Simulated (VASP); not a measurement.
# MnS (P4_2/mmc) in VASP: a series of runs

Runs on MnS. Level: r2SCAN. Tasks: single point.

Everything below comes from runs of VASP 6.6.1. Logs are shortened: lines on timing, memory, paths and dates and some standing lists are left out, and cuts for length are marked.

### 1 Starting point

It takes space group P4_2/mmc (No. 131, tetragonal). Conventional cell: a = 4.306 Å, b = 4.306 Å, c = 5.361 Å, α = 90.00°, β = 90.00°, γ = 90.00°. Around Mn (site symmetry mmm) lie 4 S at 2.54 Å. Around S (site symmetry -4m2) lie 4 Mn at 2.54 Å and 2 S at 2.68 Å.

Measurements of this composition are mostly on another form, of space group No. 225.

### 2 Single point, r2SCAN, collinear spin, random start

Input file INCAR:

```
SYSTEM = MnS
PREC = Accurate ; ENCUT = 520
EDIFF = 1E-6 ; ISMEAR = 0
SIGMA = 0.05 ; LREAL = .FALSE.
LASPH = .TRUE. ; NELM = 150
ALGO = Normal ; ISIF = 2
LWAVE = .FALSE. ; LCHARG = .TRUE.
ISPIN = 2 ; MAGMOM = 2.66 2.39 0 0
LORBIT = 11 ; LMAXMIX = 4
METAGGA = R2SCAN ; LMIXTAU = .TRUE.
LELF = .TRUE. ; LVHAR = .TRUE.
```

Input file KPOINTS:

```
regular mesh
0
G
  5 5 4
  0 0 0
```

Input file POSCAR:

```
MnS
1.0
    4.3056791600      0.0000000000      0.0000000000
    0.0000000000      4.3056791600      0.0000000000
    0.0000000000      0.0000000000      5.3605806400
Mn S
2 2
Direct
    0.0000000000      0.5000000000      0.0000000000
    0.5000000000      0.0000000000      0.5000000000
    0.0000000000      0.0000000000      0.2500000000
    0.0000000000      0.0000000000      0.7500000000
```

Potentials or basis: VASP PAW PBE potentials, release 64 (Mn_pv, S).

Started as:

```sh
cat potpaw_PBE.64/Mn_pv/POTCAR potpaw_PBE.64/S/POTCAR > POTCAR
mpirun -np 1 vasp_std > vasp.out
```

OUTCAR:

```text
SYSTEM = MnS
   PREC = Accurate
   ENCUT = 520
   EDIFF = 1E-6
   ISMEAR = 0
   LREAL = .FALSE.
   LASPH = .TRUE.
   NELM = 150
   ISIF = 2
   ISPIN = 2
   LORBIT = 11
   METAGGA = R2SCAN

 ion  position               nearest neighbor table
   1  0.000  0.500  0.000-   3 2.54   4 2.54   3 2.54   4 2.54
   2  0.500  0.000  0.500-   3 2.54   4 2.54   3 2.54   4 2.54
   3  0.000  0.000  0.250-   1 2.54   2 2.54   1 2.54   2 2.54   4 2.68   4 2.68
   4  0.000  0.000  0.750-   1 2.54   2 2.54   1 2.54   2 2.54   3 2.68   3 2.68

  LATTYP: Found a simple tetragonal cell.
 ALAT       =     4.3056791600
 C/A-ratio  =     1.2450023424

  Lattice vectors:

 A1 = (   4.3056791600,   0.0000000000,   0.0000000000)
 A2 = (   0.0000000000,   4.3056791600,   0.0000000000)
 A3 = (   0.0000000000,   0.0000000000,   5.3605806400)

Analysis of symmetry for initial positions (statically):
=====================================================================
 Subroutine PRICEL returns:
 Original cell was already a primitive cell.

 Routine SETGRP: Setting up the symmetry group for a
 simple tetragonal supercell.

 Subroutine GETGRP returns: Found 16 space group operations
 (whereof  8 operations were pure point group operations)
 out of a pool of 16 trial point group operations.

The static configuration has the point symmetry D_2h.
 The point group associated with its full space group is D_4h.

Analysis of symmetry for dynamics (positions and initial velocities):
=====================================================================
 Subroutine PRICEL returns:
 Original cell was already a primitive cell.

 Routine SETGRP: Setting up the symmetry group for a
 simple tetragonal supercell.

 Subroutine GETGRP returns: Found 16 space group operations
 (whereof  8 operations were pure point group operations)
 out of a pool of 16 trial point group operations.

The dynamic configuration has the point symmetry D_2h.
 The point group associated with its full space group is D_4h.

Analysis of structural, dynamic, and magnetic symmetry:
=====================================================================
 Subroutine PRICEL returns:
 Original cell was already a primitive cell.

 Routine SETGRP: Setting up the symmetry group for a
 simple tetragonal supercell.

 Subroutine GETGRP returns: Found  8 space group operations
 (whereof  8 operations were pure point group operations)
 out of a pool of 16 trial point group operations.

The overall configuration has the point symmetry D_2h.

 Subroutine INISYM returns: Found  8 space group operations
 (whereof  8 operations are pure point group operations),
 and found     1 'primitive' translations

----------------------------------------------------------------------------------------

                                     Primitive cell

  volume of cell :      99.3791

  direct lattice vectors                    reciprocal lattice vectors
     4.305679160  0.000000000  0.000000000     0.232251397  0.000000000  0.000000000
     0.000000000  4.305679160  0.000000000     0.000000000  0.232251397  0.000000000
     0.000000000  0.000000000  5.360580640     0.000000000  0.000000000  0.186546956

  length of vectors
     4.305679160  4.305679160  5.360580640     0.232251397  0.232251397  0.186546956

  position of ions in fractional coordinates (direct lattice)
     0.000000000  0.500000000  0.000000000
     0.500000000  0.000000000  0.500000000
     0.000000000  0.000000000  0.250000000
     0.000000000  0.000000000  0.750000000

  ion indices of the primitive-cell ions
   primitive index   ion index
                 1           1
                 2           2
                 3           3
                 4           4

----------------------------------------------------------------------------------------

 KPOINTS: regular mesh

Automatic generation of k-mesh.
 Grid dimensions read from file:
 generate k-points for:    5    5    4

 Generating k-lattice:

  Cartesian coordinates                     Fractional coordinates (reciprocal lattice)
     0.046450279  0.000000000  0.000000000     0.200000000  0.000000000  0.000000000
     0.000000000  0.046450279  0.000000000     0.000000000  0.200000000  0.000000000
     0.000000000  0.000000000  0.046636739     0.000000000  0.000000000  0.250000000

  Length of vectors
     0.046450279  0.046450279  0.046636739

  Shift w.r.t. Gamma in fractional coordinates (k-lattice)
     0.000000000  0.000000000  0.000000000

 Subroutine IBZKPT returns following result:
 ===========================================

 Found     27 irreducible k-points:

 Following reciprocal coordinates:
            Coordinates               Weight
  0.000000  0.000000  0.000000      1.000000
  0.200000  0.000000  0.000000      2.000000
  0.000000  0.200000  0.000000      2.000000
  0.400000  0.000000  0.000000      2.000000
  0.000000  0.400000  0.000000      2.000000
  0.200000  0.200000  0.000000      4.000000
[... 16 lines left out ...]
  0.000000  0.400000  0.500000      2.000000
  0.200000  0.200000  0.500000      4.000000
 [... further k-points ...]
   k-points           NKPTS =     27   k-points in BZ     NKDIM =     27   number of bands    NBANDS=     26
   number of dos      NEDOS =    301   number of ions     NIONS =      4
   total plane-waves  NPLWV =  40960
   dimension x,y,z NGX =    32 NGY =   32 NGZ =   40
   dimension x,y,z NGXF=    64 NGYF=   64 NGZF=   80
   ions per type =               2   2
   NGX,Y,Z   is equivalent  to a cutoff of  12.36, 12.36, 12.41 a.u.
   NGXF,Y,Z  is equivalent  to a cutoff of  24.71, 24.71, 24.81 a.u.
 SYSTEM =  MnS
   PREC   = accura    normal or accurate (medium, high low for compatibility)
   ISTART =      0    job   : 0-new  1-cont  2-samecut
   ICHARG =      2    charge: 1-file 2-atom 10-const
   ISPIN  =      2    spin polarized calculation?
   LNONCOLLINEAR =      F non collinear calculations
   LSORBIT =      F    spin-orbit coupling
   LASPH  =      T    aspherical Exc in radial PAW
   ENCUT  =  520.0 eV  38.22 Ry    6.18 a.u.   8.01  8.01  9.97*2*pi/ulx,y,z
   NELM   =    150;   NELMIN=  2; NELMDL= -5     # of ELM steps
   EDIFF  = 0.1E-05   stopping-criterion for ELM
   LREAL  =      F    real-space projection
   EDIFFG = 0.1E-04   stopping-criterion for IOM
   NSW    =      0    number of steps for IOM
   IBRION =     -1    ionic relax: 0-MD 1-quasi-New 2-CG
   NFREE  =      0    steps in history (QN), initial steepest desc. (CG)
   ISIF   =      2    stress and relaxation
   ISYM   =      2    0-nonsym 1-usesym 2-fastsym
   POTIM  = 0.5000    time-step for ionic-motion
   TEBEG  =    0.0;   TEEND  =   0.0 temperature during run
   PSTRESS=    0.0 pullay stress
   NELECT =      38.0000    total number of electrons
   NUPDOWN=      -1.0000    fix difference up-down
   EMIN   =  10.00;   EMAX   =-10.00  energy-range for DOS
   EFERMI =   0.00;   METHOD = LEGACY
   ISMEAR =     0;   SIGMA  =   0.05  broadening in eV -4-tet -1-fermi 0-gaus
   EFERMI_NEDOS =   21; number of points for ismear=-14 and -15
   IALGO  =     38    algorithm
   IMIX   =      4    mixing-type and parameters
     AMIX     =   0.40;   BMIX     =  1.00
     AMIX_MAG =   1.60;   BMIX_MAG =  1.00
  volume/ion in A,a.u.               =      24.84       167.66
  Fermi-wavevector in a.u.,A,eV,Ry     =   1.188240  2.245449 19.210273  1.411915
  Thomas-Fermi vector in A             =   2.324374
   LORBIT       =     11    0 simple, 1 ext, 2 COOP (PROOUT), +10 PAW based schemes
   METAGGA = R2SCAN    functional components
   LHFCALC =     F    Hartree Fock is set to
   AEXX    =    0.0000 exact exchange contribution
   IVDW    =     0    specifies the selected vdW correction
   LEPSILON=     F    determine dielectric tensor
   LRPA    =     F    only Hartree local field effects (RPA)
 spin polarized calculation
 Gauss-broadening in eV      SIGMA  =   0.05
  energy-cutoff  :      520.00
  volume of cell :       99.38
 maximum number of plane-waves:      2691
   NGX = 17   NGY = 17   NGZ = 19

 number of electron      38.0000066 magnetization       8.6969440

 Free energy of the ion-electron system (eV)
  ---------------------------------------------------
  ext. energy  EPLUGINS =         0.00000000
  ---------------------------------------------------
  free energy    TOTEN  =       -46.44321284 eV

  energy without entropy =      -46.44091057  energy(sigma->0) =      -46.44206170

 E-fermi :   3.9856     XC(G=0):  -9.3612

 val. band max:        3.9775262284   @ k =   0.0000   0.4000   0.5000
 cond. band min:       4.0497456485   @ k =   0.2000   0.2000   0.5000
 fundamental gap:      0.0722194201
 Fermi energy:         3.9855669294

 spin component 1

 k-point     1 :       0.0000    0.0000    0.0000
  band No.  band energies     occupation
      1     -49.4542      1.00000
      2     -49.4525      1.00000
      3     -49.4520      1.00000
      4     -49.4501      1.00000
      5     -49.2364      1.00000
      6     -49.2348      1.00000
[... 685 lines left out ...]
     25       6.1641      0.00000
     26       6.1652      0.00000

 [... further k-points ...]

 spin component 2

 k-point     1 :       0.0000    0.0000    0.0000
  band No.  band energies     occupation
      1     -43.5137      1.00000
      2     -43.5119      1.00000
      3     -43.4109      1.00000
      4     -43.4095      1.00000
      5     -43.4082      1.00000
      6     -43.4048      1.00000
[... 685 lines left out ...]
     25       7.6910      0.00000
     26       7.6911      0.00000

 [... further k-points ...]

------------------------ aborting loop because EDIFF is reached ----------------------------------------

  FORCE on cell =-STRESS in cart. coord.  units (eV):
  Direction    XX          YY          ZZ          XY          YZ          ZX
  --------------------------------------------------------------------------------------
  -------------------------------------------------------------------------------------
  Total       -5.0411289     -5.0415323      3.7906320      0.0000000      0.0000000      0.0000000
  in kB      -81.2724249    -81.2789285     61.1120765      0.0000000      0.0000000      0.0000000
  external PRESSURE =     -33.8130923 kB  Pullay stress =       0.0000000 kB

 VOLUME and BASIS-vectors are now :
 -----------------------------------------------------------------------------
  energy-cutoff  :      520.00
  volume of cell :       99.38
      direct lattice vectors                 reciprocal lattice vectors
     4.305679160  0.000000000  0.000000000     0.232251397  0.000000000  0.000000000
     0.000000000  4.305679160  0.000000000     0.000000000  0.232251397  0.000000000
     0.000000000  0.000000000  5.360580640     0.000000000  0.000000000  0.186546956

 POSITION                                       TOTAL-FORCE (eV/Angst)
 -----------------------------------------------------------------------------------
      0.00000      2.15284      0.00000         0.000000      0.000000      0.000000
      2.15284      0.00000      2.68029         0.000000      0.000000      0.000000
      0.00000      0.00000      1.34015         0.000000      0.000000     -0.000314
      0.00000      0.00000      4.02044         0.000000      0.000000      0.000314
 -----------------------------------------------------------------------------------
    total drift:                                0.000000      0.000000     -0.000000

  FREE ENERGIE OF THE ION-ELECTRON SYSTEM (eV)
  ---------------------------------------------------
  free  energy   TOTEN  =       -46.4432128393 eV

  energy  without entropy=      -46.4409105680  energy(sigma->0) =      -46.44206170

 total charge

# of ion       s       p       d       tot
------------------------------------------
    1        0.230   6.136   4.930  11.295
    2        0.230   6.136   4.930  11.295
    3        1.347   2.354   0.000   3.701
    4        1.347   2.354   0.000   3.701
--------------------------------------------------
tot          3.153  16.981   9.859  29.993

 magnetization (x)

# of ion       s       p       d       tot
------------------------------------------
    1        0.043   0.018   4.209   4.271
    2        0.043   0.018   4.209   4.270
    3        0.007  -0.078   0.000  -0.072
    4        0.007  -0.078   0.000  -0.072
--------------------------------------------------
tot          0.100  -0.121   8.419   8.397
```

Wall time 2.9 min (1 thread of Intel Xeon 6975P-C (Granite Rapids), shared host); peak memory 0.3 GiB.

Results:

```yaml
Free_energy: -46.4432 eV
Pressure: -3.4 GPa
Band_gap_on_the_k_mesh: none (metal or under the smearing width)
Net_moment: 8.70 μB per cell
Site_moments: Mn +4.27; S -0.07 μB
Valence_electrons_inside_the_program's_atomic_spheres: Mn 11.29; S 3.70
```

Caveat: the PAW data sets were made with another functional, which shifts forces and pressure a little; semilocal functionals often make such compounds metallic where correlation or magnetic order opens a gap, which also shifts bond lengths. With open d or f shells a metallic result of r2SCAN can be an artefact of self-interaction; +U or a hybrid may open a gap.

### 3 Single point, r2SCAN, collinear spin, ferromagnetic start

Input file INCAR:

```
SYSTEM = MnS
  PREC = Accurate
  ENCUT = 520
  EDIFF = 1E-7
  ISMEAR = 0
  SIGMA = 0.05
  LREAL = .FALSE.
  LASPH = .TRUE.
  NELM = 150
  ALGO = Normal
  ISIF = 2
  LWAVE = .FALSE.
  LCHARG = .FALSE.
  ISPIN = 2
  MAGMOM = 4 4 0 0
  LORBIT = 11
  NUPDOWN = 4
  LMAXMIX = 4
  METAGGA = R2SCAN
  LMIXTAU = .TRUE.
  NBANDS = 31
```

Input file KPOINTS:

```
Automatic mesh
0
G
  5 5 4
  0 0 0
```

POSCAR is that of step 2.

Potentials or basis: VASP PAW PBE potentials, release 64 (Mn_pv, S).

Started as:

```sh
cat potpaw_PBE.64/Mn_pv/POTCAR potpaw_PBE.64/S/POTCAR > POTCAR
mpirun -np 1 vasp_std > vasp.out
```

Wall time 3.2 min (1 thread of Intel Xeon 6975P-C (Granite Rapids), shared host); peak memory 0.29 GiB.

It converged, with:

| Property | Result |
| --- | --- |
| Free energy | -43.0190 eV |
| Pressure | -9.6 GPa |
| Net moment | 4.00 μB per cell |
| Site moments | Mn +1.97; S -0.11 μB |
| Valence electrons inside the program's atomic spheres | Mn 11.39; S 3.65 |

Stress tensor (GPa, compression positive):
```
-15.57   0.00   0.00
  0.00 -15.57   0.00
  0.00   0.00   2.30
```

Caveat: the moment is held away from its start; the PAW data sets were made with another functional, which shifts forces and pressure a little; the total moment is fixed, so each spin has its own Fermi level; only a ferromagnetic start was run, and an antiferromagnetic order may lie lower in energy.

### 4 Single point, r2SCAN

Input file INCAR:

```
ALGO = Normal ; EDIFF = 1E-6
ENCUT = 520 ; ISIF = 2
ISMEAR = 0 ; LASPH = True
LCHARG = True ; LELF = True
LMIXTAU = True ; LREAL = False
LVHAR = True ; LWAVE = False
METAGGA = R2SCAN ; NELM = 120
PREC = Accurate ; SIGMA = 0.05
```

Input file KPOINTS:

```
k-points
0
Gamma
  5 5 4
```

POSCAR is that of step 3.

Started as:

```sh
cat potpaw_PBE.64/Mn_pv/POTCAR potpaw_PBE.64/S/POTCAR > POTCAR
mpirun -np 1 vasp_std > vasp.out
```

It took 72 s on 1 thread of Intel Xeon 6975P-C (Granite Rapids), shared host; peak memory 0.21 GiB.

The run converged. Its results:

```
Free energy            : -39.9974 eV
Pressure               : -18.0 GPa
Band gap on the k mesh : none (metal or under the smearing width)
```

Stress tensor (GPa, compression positive):
```
-22.02   0.00   0.00
  0.00 -22.02   0.00
  0.00   0.00  -9.81
```

Levels at points of the mesh, in eV from the Fermi level:
```
           k point  band 15  band 16  band 17  band 18  band 19  band 20  band 21  band 22  band 23
(0.00, 0.00, 0.00)    -0.99    -0.72    -0.71    -0.35     0.20     0.20     0.57     1.92     2.05
(0.00, 0.00, 0.50)    -0.79    -0.79    -0.53    -0.53    -0.11    -0.11     0.37     0.37     1.26
```

Caveat: so large a pressure means that the cell lies far from this level's equilibrium, or that cutoff or potentials fall short; the potentials were made for another functional, which shifts forces and pressure; the run has no spin polarisation; semilocal functionals often make such compounds metallic where correlation or magnetic order opens a gap, which also shifts bond lengths. Spin polarisation is off, so any magnetic state and its effect on volume and gap are missing.

### 5 The runs side by side

| spin | fixed moment (μB) | gap on the mesh (eV) | pressure (GPa) | moment (μB) |
| --- | --- | --- | --- | --- |
| collinear, random start | - | none | -3.4 | 8.70 |
| collinear, ferromagnetic start | 4 | - | -9.6 | 4.00 |
| off | - | none | -18.0 | - |

Alike in all rows: task single point; level r2SCAN; potentials or basis VASP PAW PBE potentials, release 64 (Mn_pv, S); cell as given; k mesh 5 × 5 × 4; cutoff (eV) 520; smearing gaussian 0.05 eV.

Caveats: the PAW data sets were made with another functional, which shifts forces and pressure a little (some runs); semilocal functionals often make such compounds metallic where correlation or magnetic order opens a gap, which also shifts bond lengths (some runs); the moment is held away from its start (some runs); the total moment is fixed, so each spin has its own Fermi level (some runs); so large a pressure means that the cell lies far from this level's equilibrium, or that cutoff or potentials fall short (some runs); the potentials were made for another functional, which shifts forces and pressure (some runs).

Total energies depend on the potentials used, so only differences within one code and one set of settings carry meaning.
